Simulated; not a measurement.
The calculation used DFT PBE, scalar-relativistic, plane waves, PAW. All cells share a 420 eV cutoff and Γ-centred k meshes spaced about 0.3 Å⁻¹ or finer (0.25 for metals, 2π included). No spin polarisation.

Temperature and zero-point effects are left out.

Two forms of BeCd3Te4 were relaxed alike.

A.

```cif
data_structure
_symmetry_space_group_name_H-M 'I-42m'
_symmetry_Int_Tables_number 121
_cell_length_a 6.3786
_cell_length_b 6.3786
_cell_length_c 12.6802
_cell_angle_alpha 90.000
_cell_angle_beta 90.000
_cell_angle_gamma 90.000
_cell_volume 515.91
loop_
_atom_site_label
_atom_site_type_symbol
_atom_site_symmetry_multiplicity
_atom_site_Wyckoff_symbol
_atom_site_fract_x
_atom_site_fract_y
_atom_site_fract_z
_atom_site_occupancy
Be1 Be 2 a 0.00000 0.00000 0.00000 1
Cd1 Cd 4 d 0.50000 0.00000 0.25000 1
Cd2 Cd 2 b 0.50000 0.50000 0.00000 1
Te1 Te 8 i 0.27657 0.27657 0.38609 1
```

B.

```cif
data_structure
_symmetry_space_group_name_H-M 'P-43m'
_symmetry_Int_Tables_number 215
_cell_length_a 6.3750
_cell_length_b 6.3750
_cell_length_c 6.3750
_cell_angle_alpha 90.000
_cell_angle_beta 90.000
_cell_angle_gamma 90.000
_cell_volume 259.09
loop_
_atom_site_label
_atom_site_type_symbol
_atom_site_symmetry_multiplicity
_atom_site_Wyckoff_symbol
_atom_site_fract_x
_atom_site_fract_y
_atom_site_fract_z
_atom_site_occupancy
Be1 Be 1 a 0.00000 0.00000 0.00000 1
Cd1 Cd 3 c 0.50000 0.00000 0.50000 1
Te1 Te 4 e 0.22653 0.77347 0.77347 1
```

Question: Which would you expect to be lower, and how large is the difference?

Answer: A is lower, by 14 meV/atom. A has Be and Cd ordered on zinc blende sites, space group I-42m (No. 121), 32.2 Å³/atom and a gap of 1.07 eV on its mesh; B has Be and Cd ordered on zinc blende sites, space group P-43m (No. 215), 32.4 Å³/atom and a gap of 1.11 eV. In A, Be has 4 Te at 2.48 Å; Cd on a site of symmetry -4 has 4 Te at 2.85 Å; Te has 1 Be at 2.48 Å and 3 Cd at 2.85–2.88 Å; 1 more site not described. In B, around Be lie 4 Te at 2.50 Å; Cd has 4 Te at 2.86 Å; Te has 1 Be at 2.50 Å and 3 Cd at 2.86 Å. Both come from trial cells of a structure search.

These runs have no spin–orbit coupling, which can matter for Te. Kohn–Sham gaps at this level usually fall short of measured ones. The missing spin–orbit coupling can work the other way here. With atoms moved at random, B came back. A had no clear such test and can be a saddle point.

Of two of the runs behind this (PBE cell relaxation; inputs of 8 atoms), the shorter took 43 s of wall time and the longer 4.3 min, on one thread of Intel Xeon Platinum 8259CL (Skylake/Cascade Lake). Launch command: `dft run input.yaml --threads 1 --pin off --max-ram 2560MiB --backend cpu --events-out ev --progress --plain --runs-dir out`. The hosts were shared with other jobs. The program was a development build.
